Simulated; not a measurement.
A relaxed cell of B₅Ru₃ is given with its symmetry left out. The cell was found from a proposed guess, not taken from experiment.

Level of theory: DFT PBE, scalar-relativistic, plane waves, PAW. Cutoff 420 eV, Γ-centred mesh, Gaussian smearing, no spin polarisation.

```yaml
crystal:
  lattice:
    - [1.45386, 0.83939, 10.15379]
    - [-1.45386, 0.83939, 10.15379]
    - [0.00000, -1.67877, 10.15379]
  atoms:
    - { symbol: B, position: [0.42792, 0.42792, 0.42792] }
    - { symbol: B, position: [0.11801, 0.11801, 0.11801] }
    - { symbol: B, position: [0.66505, 0.66505, 0.66505] }
    - { symbol: B, position: [0.88237, 0.88237, 0.88237] }
    - { symbol: B, position: [0.57265, 0.57265, 0.57265] }
    - { symbol: Ru, position: [0.95338, 0.95338, 0.95338] }
    - { symbol: Ru, position: [0.04709, 0.04709, 0.04709] }
    - { symbol: Ru, position: [0.50006, 0.50006, 0.50006] }
```

Energies over the elements count from the elements' standard structures at the same level, with no fitted energy shifts.

(1) What space group does it have?

(2) How far does it lie from the elements in energy?

(3) Is it a metal?

## Answers

(1) R3m (No. 160). Conventional cell: a = 2.908 Å, c = 30.461 Å. B on its first site has 3 B at 1.82 Å and 4 Ru at 2.20–2.22 Å; around B on its second site lie 3 B at 1.82 Å and 4 Ru at 2.16–2.24 Å; B on its third site has 6 Ru at 2.17–2.24 Å; Ru on its first site has 7 B at 2.16–2.21 Å; 4 more sites not described.

(2) −0.25 eV/atom.

(3) Yes, bands cross the Fermi level on the 12×12×12 mesh.

The last run used a 12×12×12 mesh for its 8-atom cell and Gaussian smearing of 0.10 eV. A structure relaxed within its symmetry needn't be a true minimum. Another cell of the same search, in P-6m2, lies 55 meV/atom lower, so this cell isn't the stable form at this level.

Wall-clock times with 8 atoms in the input, where recorded: PBE single point, 40 s; PBE cell relaxation (3 runs), 47 s to 5.4 min each. They ran on one thread of Arm Neoverse V2. Launch command: `dft run input.yaml --threads 1 --pin off --max-ram 2560MiB --backend cpu --events-out ev --progress --plain --runs-dir out`. Each time covers all that its run computed. The hosts were shared with other jobs. The program was a development build.
